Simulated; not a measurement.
Level of theory: DFT PBE, scalar-relativistic, plane waves, PAW. All cells share a 420 eV cutoff and Γ-centred k meshes spaced about 0.3 Å⁻¹ or finer (0.25 for metals, 2π included). No spin polarisation.

Relaxed forms of NaTaO:

Cell 1.

```
Na Ta O
1.0
     2.94484    0.00000    0.00000
    -1.47242    2.55031    0.00000
     0.00000    0.00000    5.89896
Na Ta O
1 1 1
Direct
  0.33333 0.66667 0.07346
  0.00000 0.00000 0.57802
  0.66667 0.33333 0.34852
```

Cell 2.

```
Na Ta O
1.0
     1.51296    0.87351   11.41511
    -1.51296    0.87351   11.41511
     0.00000   -1.74701   11.41511
Na Ta O
2 2 2
Direct
  0.71283 0.71283 0.71283
  0.28717 0.28717 0.28717
  0.86868 0.86868 0.86868
  0.13132 0.13132 0.13132
  0.57306 0.57306 0.57306
  0.42694 0.42694 0.42694
```

Task: How do gap and energy differ between these forms?

Result: Gaps on the mesh: 0.46 eV for cell 1, none for cell 2. Lowest in energy is cell 2; cell 1 lies 234 meV/atom higher. The widest gap doesn't belong to the lowest form. Counting O atoms around Na and Ta (those within 1.25 times the shortest such distance or 1.15 times the sum of covalent radii): cell 1 (P3m1, 14.8 Å³/atom) has Na 3, Ta 3; cell 2 (R-3m, 15.1 Å³/atom) has Na 3, Ta 3.

Gaps are read on each cell's k mesh and can be smaller between its points; Kohn–Sham gaps at this level usually fall short of measured ones, and a small gap can close altogether. Spin–orbit coupling, which can matter for Ta, is left out. Cells relaxed within their symmetry can be saddle points. Some types were kept out of the candidates beforehand, so the set may lack a known form.

Wall time of the runs, where recorded: PBE cell relaxation (2 runs, 3 to 6 atoms), 42 s to 3.5 min each on one thread; PBE phonon run, 33 min on 3 threads. They ran on Arm Neoverse V1. Launch command of the longest: `dft run input.yaml --threads 3 --pin off --max-ram 7680MiB --backend cpu --events-out ev --progress --plain --runs-dir out`. The times give a sense of scale, and aren't a controlled comparison. The hosts were shared, so the times are rough. The program was a development build.
